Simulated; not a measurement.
Cr2N: from a trial structure to a relaxed crystal

These are results of an electronic-structure code, DFT PBE, scalar-relativistic, plane waves, PAW, not measurements. Cutoff 420 eV, Γ-centred k mesh, Gaussian smearing, no spin polarisation in the final step.

Cr2N was placed on the sites of a reported MgGa2 cell (P6_3/mmc, No. 194), with N in place of Mg, Cr in place of Ga, at a guessed volume.

```yaml
crystal:
  lattice:
    - [3.52685, 0.00000, 0.00000]
    - [-1.76343, 3.05435, 0.00000]
    - [0.00000, 0.00000, 5.66993]
  atoms:
    - { symbol: Cr, position: [0.33333, 0.66667, 0.45000] }
    - { symbol: Cr, position: [0.66667, 0.33333, 0.95000] }
    - { symbol: Cr, position: [0.33333, 0.66667, 0.05000] }
    - { symbol: Cr, position: [0.66667, 0.33333, 0.55000] }
    - { symbol: N, position: [0.00000, 0.00000, 0.25000] }
    - { symbol: N, position: [0.00000, 0.00000, 0.75000] }
```

Cell and atoms relax at zero pressure; the relaxation can't lower the symmetry of the start.

The zero of energy is the elements' standard structures at the same level (N₂ as a molecule); no fitted shifts are applied.

(1) Describe the relaxed structure.

(2) What are its volume, energy, density and gap?

## Answers

(1) It ends in P6/mmm (No. 191). Conventional cell: a = 3.637 Å, c = 2.638 Å. Around Cr lie 3 Cr at 2.10 Å, 6 N at 2.48 Å and 2 Cr at 2.64 Å; N is coordinated by 12 Cr at 2.48 Å and 2 N at 2.64 Å.

Space group P6/mmm (No. 191). a = 3.637 Å, b = 3.637 Å, c = 2.638 Å, α = 90.00°, β = 90.00°, γ = 120.00°
```json
{"atom": "Cr", "site": "2c", "symmetry": "-6m2", "x": "0.3333", "y": "0.6667", "z": "0.0000"}
{"atom": "N", "site": "1b", "symmetry": "6/mmm", "x": "0.0000", "y": "0.0000", "z": "0.5000"}
```

(2) The volume per atom is 10.07 Å³ and the density is 6.49 g/cm³. The energy over the elements is 1.38 eV/atom and the gap on the 12×12×8 mesh is 0 eV (a metal).

The final run used a 12×12×8 mesh on its 6-atom cell and 0.10 eV smearing. For metals, differences of a few meV/atom aren't resolved. A structure relaxed within its symmetry needn't be a true minimum. The steps took roughly 2.5 core-minutes in all.